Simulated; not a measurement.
Level of theory: DFT PBE, scalar-relativistic, plane waves, PAW. All cells share a 420 eV cutoff and Γ-centred k meshes spaced at most about 0.3 Å⁻¹ (about 0.25 or finer for metals, 2π included). No spin polarisation.

Temperature and zero-point effects are left out.

Compare these two cells of Ge7I, each relaxed at this level.

A.

```
Ge I
1.0
     6.41647    0.00000    0.00000
    -3.20823    5.55682    0.00000
     0.00000    0.00000    4.99388
Ge I
7 1
Direct
  0.96764 0.48382 0.00000
  0.51618 0.03236 0.00000
  0.51618 0.48382 0.00000
  0.19336 0.80664 0.50000
  0.19336 0.38672 0.50000
  0.61328 0.80664 0.50000
  0.66667 0.33333 0.50000
  0.00000 0.00000 0.00000
```

B.

```
Ge I
1.0
     5.22850    3.01867    2.18292
    -5.22850    3.01867    2.18292
     0.00000   -6.03735    2.18292
Ge I
7 1
Direct
  0.23971 0.76029 0.50000
  0.50000 0.23971 0.76029
  0.76029 0.50000 0.23971
  0.76029 0.23971 0.50000
  0.50000 0.76029 0.23971
  0.23971 0.50000 0.76029
  0.50000 0.50000 0.50000
  0.00000 0.00000 0.00000
```

Problem. Which is lower in energy, and by how much?

Solution. B is lower, by 203 meV/atom. A has Ge and I ordered on hcp sites, space group P-6m2 (No. 187), 22.3 Å³/atom and no gap on its mesh; B has space group R-3m (No. 166), 25.8 Å³/atom and no gap. Counting Ge atoms around I (those within 1.25 times the shortest such distance or 1.15 times the sum of covalent radii; a plus sign parts nearer from farther groups; the shortest distance is added where it is long for a bond), A has I 12 from 3.2 Å and B has I 2+12 from 3.3 Å. B holds Ge–Ge chains (shortest 2.55 Å); in A the shortest Ge–Ge distance is 2.69 Å, near bonding range too. The lower one is the more open, so pressure narrows the difference. Even the lower one lies +0.23 eV/atom against the reference forms of the elements (uncorrected), so neither is stable at this level. In A, Ge on a site of symmetry mm2 has 8 Ge at 2.90–3.10 Å, 2 I at 3.21 Å and 2 Ge at 3.52 Å; Ge on a second site of symmetry mm2 has 2 Ge at 2.69 Å, 6 Ge at 3.10–3.22 Å and 2 I at 3.29 Å; I has 12 Ge at 3.21–3.29 Å; 1 more site not described. In B, Ge on a site of symmetry 2 is surrounded by 2 Ge at 2.55 Å and 3 Ge at 2.72 Å; Ge on a site of symmetry -3m has 6 Ge at 2.72 Å and 2 I at 3.27 Å; I has 2 Ge at 3.27 Å and 12 Ge at 4.07 Å. Both come from invented guesses.

Spin–orbit coupling, which can matter for I, is left out. Cells relaxed within their symmetry can be saddle points.
